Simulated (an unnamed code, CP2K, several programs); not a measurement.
Energy against volume for MgCd2N2 in the CaAl2Si2-type structure, at fixed shape and fractional coordinates, computed by several methods (PBE and r2SCAN, where shown, with plane waves in the unnamed code); the cell shown is that of r2SCAN. With free coordinates or axes held, a curve is too stiff, and on another method's shape its minimum isn't the method's own volume. It is trigonal, P-3m1 (No. 164); a = 3.456 Å, c = 6.713 Å in the conventional setting, 13.89 Å³ an atom. Mg is surrounded by 6 N at 2.34 Å; Cd is surrounded by 3 N at 2.25 Å; N is surrounded by 3 Cd at 2.25 Å and 3 Mg at 2.34 Å. All values are calculated for a non-magnetic cell, which may be hypothetical. Energies count from each curve's lowest point; fits are third-order Birch-Murnaghan.

Space group P-3m1 (No. 164). a = 3.456 Å, b = 3.456 Å, c = 6.713 Å, α = 90.00°, β = 90.00°, γ = 120.00°

| atom | site | symmetry | x | y | z |
| --- | --- | --- | --- | --- | --- |
| Mg | 1a | -3m. | 0.0000 | 0.0000 | 0.0000 |
| Cd | 2d | 3m. | 0.3333 | 0.6667 | 0.6652 |
| N | 2d | 3m. | 0.3333 | 0.6667 | 0.1812 |

PBE/SZV (CP2K), on the shape of the cell shown:

| V (Å³/atom) | E (meV/atom) |
| --- | --- |
| 12.220 | 284.79 |
| 13.053 | 134.50 |
| 13.886 | 48.74 |
| 14.719 | 8.39 |
| 15.552 | 0.00 |

The lowest point is an end point, so the minimum isn't bracketed.

**Question.** PBE/DZVP (CP2K), on the shape of the cell shown, gives
```csv
V (Å³/atom),E (meV/atom)
12.220,176.22
13.053,65.33
13.886,12.55
14.719,0.00
15.552,15.32
```
What equilibrium volume and bulk modulus follow?

**Answer.** V₀ = 14.63 Å³ an atom and B₀ = 97 GPa.

**Question.** PBE, on the shape of its own relaxed cell, gives
```
V (Å³/atom)  E (meV/atom)
     13.483         18.68
     13.913          4.42
     14.343          0.00
     14.774          3.85
     15.204         14.72
```
What equilibrium volume and bulk modulus follow?

**Answer.** V₀ = 14.35 Å³ an atom and B₀ = 103 GPa.

**Question.** r2SCAN, on the shape of its own relaxed cell, gives
```tsv
V (Å³/atom)	E (meV/atom)
13.053	20.53
13.470	4.83
13.886	0.00
14.303	4.38
14.719	16.59
```
What equilibrium volume and bulk modulus follow?

**Answer.** V₀ = 13.88 Å³ an atom and B₀ = 118 GPa.

light PBE (260 eV, its own mesh), on the shape of the cell shown:
```
V (Å³/atom)  E (meV/atom)
     12.775         61.26
     13.331         29.75
     13.886          3.17
     14.442          0.00
     14.997          9.84
     15.552         21.42
```
The points scatter about a smooth fit, as a low cutoff and a light mesh can make them, so no fit is quoted.

Wall times with 5 atoms in the input, where recorded: PBE single point in the unnamed code (11 runs), 0.69 to 3 s each; r2SCAN single point in the unnamed code (5 runs), 7 to 8.3 s each. They ran on 2 threads of Arm Neoverse V1. The times give a sense of scale, and aren't a controlled comparison. The hosts were shared with other jobs. The unnamed code was a development build.
